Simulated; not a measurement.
# Crystals of one type (Pm-3m): Bulk modulus and equilibrium volume per atom

Energy against volume at fixed shape and fractional coordinates by the named method, from the given cell, third-order Birch-Murnaghan fit where the minimum lies in the range, no spin or spin-orbit, a sheet repeats along a, b. The results are calculated, by an electronic-structure code.

Settings of every row: method PBE; periodic directions 3; potentials PAW; wave cutoff 420 eV.

Limits: cells from prototypes or lists of computed structures, which needn't be the stable phases (all rows); cells and atoms come from relaxations with PBE.

Each row is one crystal in space group Pm-3m (No. 221) with 2 atoms in the cell and the same ratio of atoms; x is the equilibrium volume per atom, y the bulk modulus.

| row | formula | k mesh | smearing width (eV) | equilibrium volume per atom (Å³) | bulk modulus (GPa) |
| --- | --- | --- | --- | --- | --- |
| 1 | MgO | 8x8x8 | 0 | 9.408 | 138.2 |
| 2 | ZnO | 8x8x8 | 0.02 | 9.709 | 160.3 |
| 3 | CaO | 8x8x8 | 0 | 12.630 | ? |
| 4 | SrO | 6x6x6 | 0 | 15.386 | 88.4 |
| 5 | SnO | 6x6x6 | 0.02 | 15.410 | 99.9 |
| 6 | PbO | 6x6x6 | 0.02 | 16.600 | 93.0 |
| 7 | BaO | 6x6x6 | 0 | 18.620 | 75.9 |
| 8 | CaS | 6x6x6 | 0 | 21.236 | 59.7 |
| 9 | CaSe | 6x6x6 | 0 | 24.336 | 50.6 |
| 10 | BaS | 6x6x6 | 0 | 28.342 | 45.4 |

Question: what bulk modulus should CaO (row 3) have?

Worked estimate. Within a structure type the bulk modulus often falls roughly as a power of the volume, so take logarithms of both. The shown rows have ln x = 2.242, 2.273, 2.733, 2.735, 2.809, 2.924, 3.056, 3.192, 3.344 and ln y = 4.929, 5.077, 4.482, 4.604, 4.533, 4.329, 4.089, 3.924, 3.816. The means are 2.812 and 4.42; the sums about them are S_xx = 1.127 and S_xy = -1.264, so the exponent is -1.12, and the standard deviation about the line is 8.9 %. Row 3 has ln x = 2.536, so ln y = 4.42 − 1.12 × (2.536 − 2.812) = 4.729 and y = 113.2 GPa.

The calculation gave 106.7 GPa. The line lies 6.5 GPa too high, within two standard deviations. The line sums up these rows, a set chosen because a line describes it; it is no law, within this structure type or beyond it.

Run times: 50 timed runs behind this (PBE single point; inputs of 2 atoms) took 0.39 to 0.8 s of wall time each (median 0.49 s), on 2 threads of Arm Neoverse V1 or Arm Neoverse V2. Launch command of the longest: `dft run input.yaml --threads 2 --pin off --max-ram 2764MiB --backend cpu --events-out ev --progress --plain --runs-dir out`. The hosts were shared, and the program was a development build.
